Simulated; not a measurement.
# LuIO: input and output

The input, for the program (plane waves, PAW):

```yaml
crystal:
  lattice:
    - [3.77738, 0.052056, -0.003559]
    - [0.052056, 3.905046, -0.000555]
    - [-0.008477, -0.001322, 9.067205]
  atoms:
    - { symbol: Lu, position: [0.710243, 0.69696, 0.357028], spin: 0.1667 }
    - { symbol: Lu, position: [0.208021, 0.255308, 0.624229], spin: 0.1667 }
    - { symbol: I, position: [0.19642, 0.236482, 0.165939], spin: 0.1667 }
    - { symbol: I, position: [0.821879, 0.747606, 0.845366], spin: 0.1667 }
    - { symbol: O, position: [0.752091, 0.262601, 0.515194], spin: 0.1667 }
    - { symbol: O, position: [0.310082, 0.772819, 0.519399], spin: 0.1667 }
kpoints:
  mp_grid: { grid: [5, 5, 2], shift: [0.0, 0.0, 0.5] }
magnetization:
  spin_polarized: true
scf:
  occupations: { method: fermi_dirac, width: 0.038 }
  lower_state_search: "off"
  max_iter: 200
hamiltonian:
  pseudopotentials: { kind: paw }
  xc: pbesol
basis:
  ecutwfc: 420
  fft_grid_basis: typed
total_charge: -1.0
output:
  forces: true
  stress: true
  eigenvalues: true
  populations: true
  elf: true
  write_potential: true
  volumetric_format: npy
  dos:
    e_range: [-12, 8]
    de: 0.05
    projected: { site_lists: { I: [I], Lu: [Lu], O: [O] } }
checkpoint:
  read: saved_state
```

The run starts from an earlier solution of this cell. No atom carries over 0.3 μB, and the net moment is 0.35 μB a cell; the state need not be the lowest.

Parts of the output:

```
Lu: projections on atomic orbitals take those of the free atom [Kr 4d10] 4f14 5s2 5p6 5d1 6s2, of charge +0.00 (hamiltonian.pseudopotentials.projection_atoms); the dataset's partial waves leave at most 5.1e-5 of an orbital's norm unspanned inside its sphere
Pseudopotentials: kind: paw
Pseudopotential: Lu, paw, valence charge 25, recommended cutoff 420 eV (normal), Lu.paw
Pseudopotential: I, paw, valence charge 17, recommended cutoff 420 eV (normal), I.paw
Pseudopotential: O, paw, valence charge 6, recommended cutoff 420 eV (normal), O.paw
Functional definition: PBEsol
  exchange = pbesol_x
  correlation = pbesol_c
Crystal: 6 atoms, lattice volume = 133.724 Å³
Basis set: ecut = 420 eV, 2617 PW (Γ), exchange–correlation on 54×54×128 points (8 copies of the dense FFT grid, shifted against one another)
Bands: 59, of which v1, the nominal top of the filled ones, is band 49 counted from 1 (48 counted from 0)
Symmetry: 1 space group operations
Space group: P1 (ITA 1), of the structure as read, at distance tolerance 5.1e-5 Å
Magnetic group: BNS 1.1 (UNI 1), of the structure as read, at distance tolerance 5.1e-5 Å
k-points: 25 of 50 (time reversal used)
Initial density: read from a saved state, or passed on in memory by an earlier SCF of this step, an earlier step, the calling program or the single point that the run made first
Starting moments: Σ|m| = 1.0002 μB on 6 of 6 sites; this step starts from the density that it was given
Functional: x = pbesol(κ = 0.804, μ = 0.1235), c = pbesol(β = 0.046)
SCF iter   1: F=—  Δρ=2.82e-3  dr2=4.75e-3  dr2_m=1.37e-4  M=0.362 μB ∫|m|=0.373 μB
SCF iter   2: F=—  Δρ=2.01e-3  dr2=2.56e-3  dr2_m=6.86e-5  M=0.360 μB ∫|m|=0.371 μB
SCF iter   3: F=—  Δρ=2.42e-4  dr2=3.65e-4  dr2_m=3.47e-5  M=0.354 μB ∫|m|=0.365 μB
SCF iter   4: F=—  Δρ=2.31e-4  dr2=2.31e-4  dr2_m=1.78e-5  M=0.353 μB ∫|m|=0.363 μB
SCF iter   5: F=—  Δρ=1.55e-4  dr2=1.29e-4  dr2_m=9.08e-6  M=0.352 μB ∫|m|=0.363 μB
SCF iter   6: F=—  Δρ=8.15e-5  dr2=1.33e-5  dr2_m=4.78e-6  M=0.352 μB ∫|m|=0.362 μB
SCF iter   7: F=—  Δρ=3.54e-5  dr2=7.30e-6  dr2_m=1.93e-7  M=0.350 μB ∫|m|=0.361 μB
SCF iter   8: F=—  Δρ=2.13e-5  dr2=1.35e-6  dr2_m=1.50e-7  M=0.350 μB ∫|m|=0.360 μB
SCF iter   9: F=—  Δρ=1.53e-5  dr2=8.74e-7  dr2_m=1.11e-7  M=0.350 μB ∫|m|=0.360 μB
SCF iter  10: F=—  Δρ=8.81e-6  dr2=5.37e-7  dr2_m=4.28e-8  M=0.349 μB ∫|m|=0.359 μB
SCF iter  11: F=—  Δρ=5.86e-6  dr2=3.38e-7  dr2_m=2.36e-8  M=0.349 μB ∫|m|=0.359 μB
SCF iter  12: F=—  Δρ=3.54e-6  dr2=1.42e-7  dr2_m=7.68e-9  M=0.348 μB ∫|m|=0.358 μB
SCF iter  13: F=-45205.6583 eV  Δρ=1.66e-6  dr2=2.31e-8  dr2_m=1.53e-9  M=0.348 μB ∫|m|=0.358 μB
SCF iter  14: F=-45205.6583 eV  Δρ=1.26e-6  dr2=7.44e-9  dr2_m=3.18e-10  M=0.347 μB ∫|m|=0.357 μB
SCF iter  15: F=-45205.6583 eV  Δρ=7.10e-7  dr2=1.84e-9  dr2_m=1.96e-10  M=0.347 μB ∫|m|=0.357 μB
SCF iter  16: F=-45205.6583 eV  Δρ=4.68e-7  dr2=8.93e-10  dr2_m=9.04e-11  M=0.347 μB ∫|m|=0.357 μB
Magnetization: 0.3473 μB (48.6736 up, 48.3264 down)
Absolute magnetization: 0.3612 μB (∫|ρ↑−ρ↓|, with the PAW one-centre terms)
Spin contamination: 0.0010 ħ² per cell (⟨S²⟩ above its minimum at these occupations)
Per-site moments (μB) at R_I (Å): [(0.0386, 0.8774), (0.0086, 0.8184), (0.0064, 1.2674), (0.0031, 1.2848), (0.0044, 0.8184), (0.0143, 0.8774)]
Free energy (F): -45205.6583 eV
Harris-Foulkes:  -45205.6583 eV  (|F-HF|=1.53e-10)
Internal energy: -45205.6448 eV  (E = F + TS)
E sigma→0 (E₀):  -45205.6515 eV
Entropy (-TS):   -0.0135 eV (-2.258 meV/atom)
Fermi energy:    13.3257 eV
--- Forces (eV/Å), atoms counted from 1 ---
  atom   1  Lu     0.1801     0.5402     1.6129
  atom   2  Lu     2.0462     0.2775     0.1026
  atom   3  I      0.3223    -0.1517     0.6795
  atom   4  I     -0.1486     0.1036    -0.3669
  atom   5  O     -0.9691    -0.0196    -1.7077
  atom   6  O     -1.4309    -0.7499    -0.3203
--- Stress (GPa, compression-positive) ---
       -0.2645      -1.7503       1.3348
       -1.7503      -4.5542       0.1786
        1.3348       0.1786      -5.0646
  P = ⅓ Tr σ = -3.2944 GPa (-32.944 kbar)
```

Origin: a strained cell with displaced atoms, so it need not be a known compound. Caveats: the k mesh is coarse if the cell is a metal; atoms or cell far from equilibrium; charged cell with a uniform background.

Timing: the run behind this (6 atoms in its input) took 2 min on one thread (processor not recorded). The program was a development build.
